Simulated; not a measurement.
Method: DFT PBE, scalar-relativistic, plane waves, PAW. All cells share a 420 eV cutoff and Γ-centred k meshes spaced about 0.3 Å⁻¹ or finer (0.25 for metals, 2π included). No spin polarisation.

These are static total energies at zero pressure.

Compare these two cells of Zr₂BeMo₃, each relaxed at this level.

A.

```
CELL_PARAMETERS angstrom
3.20524 0.00000 0.00000
-1.60262 2.77582 0.00000
0.00000 0.00000 11.38423
ATOMIC_POSITIONS crystal
Zr 0.33333 0.66667 0.68652
Zr 0.66667 0.33333 0.31348
Be 0.00000 0.00000 0.00000
Mo 0.33333 0.66667 0.11839
Mo 0.66667 0.33333 0.88161
Mo 0.00000 0.00000 0.50000
```

B.

```
CELL_PARAMETERS angstrom
3.23321 0.00000 0.00000
0.00000 3.23321 0.00000
0.00000 0.00000 10.01544
ATOMIC_POSITIONS crystal
Zr 0.00000 0.50000 0.76184
Zr 0.50000 0.00000 0.23816
Be 0.00000 0.00000 0.00000
Mo 0.50000 0.50000 0.00000
Mo 0.00000 0.50000 0.43042
Mo 0.50000 0.00000 0.56958
```

Problem. Which is lower in energy, and by how much?

Solution. B is lower, by 98 meV/atom. A has space group P-3m1 (No. 164), 16.9 Å³/atom and no gap on its mesh; B has space group P-4m2 (No. 115), 17.4 Å³/atom and no gap. Counting all near atoms (those within 1.25 times the shortest distance at each site; a plus sign parts nearer from farther groups; a slash parts the counts of unlike sites), A has Zr 6+6, Be 6, Mo 3/6+6 and B has Zr 13, Be 4, Mo 4/4+9. The lower one is the more open, so pressure narrows the difference. Even the lower one lies +0.24 eV/atom against the reference forms of the elements (uncorrected), so neither is stable at this level. In A, Zr is surrounded by 6 Mo at 2.82–2.89 Å and 6 Zr at 3.21 Å; Be has 6 Mo at 2.29 Å; Mo on a site of symmetry 3m has 3 Be at 2.29 Å, 3 Zr at 2.89 Å and 9 Mo at 3.21–3.27 Å; 1 more site not described. In B, Zr has 2 Be at 2.88 Å, 6 Mo at 2.88–2.99 Å, 4 Zr at 3.23 Å and 1 Mo at 3.32 Å; Be is surrounded by 4 Mo at 2.29 Å and 4 Zr at 2.88 Å; Mo on a site of symmetry -4m2 is surrounded by 4 Be at 2.29 Å, 4 Zr at 2.88 Å and 4 Mo at 3.23 Å; 1 more site not described. Both come from trial cells of a structure search, whose lowest cell (Amm2, 16.9 Å³/atom) lies 199 meV/atom below the lower of the two.

Trial moments fell under 0.15 μB along the way in P-3m1 and P-4m2; another start might hold them. Cells relaxed within their symmetry can be saddle points. Some types were kept out of the candidates beforehand, so the set may lack a known form.

Wall times with 6 atoms in the input, where recorded: PBE single point (2 runs), 15 to 46 s each; PBE cell relaxation (3 runs), 81 s to 6.7 min each. They ran on one thread of Arm Neoverse V1. Launch command: `dft run input.yaml --threads 1 --pin off --max-ram 2560MiB --backend cpu --events-out ev --progress --plain --runs-dir out`. This isn't a like-for-like benchmark. The hosts were shared with other jobs. The program was a development build.
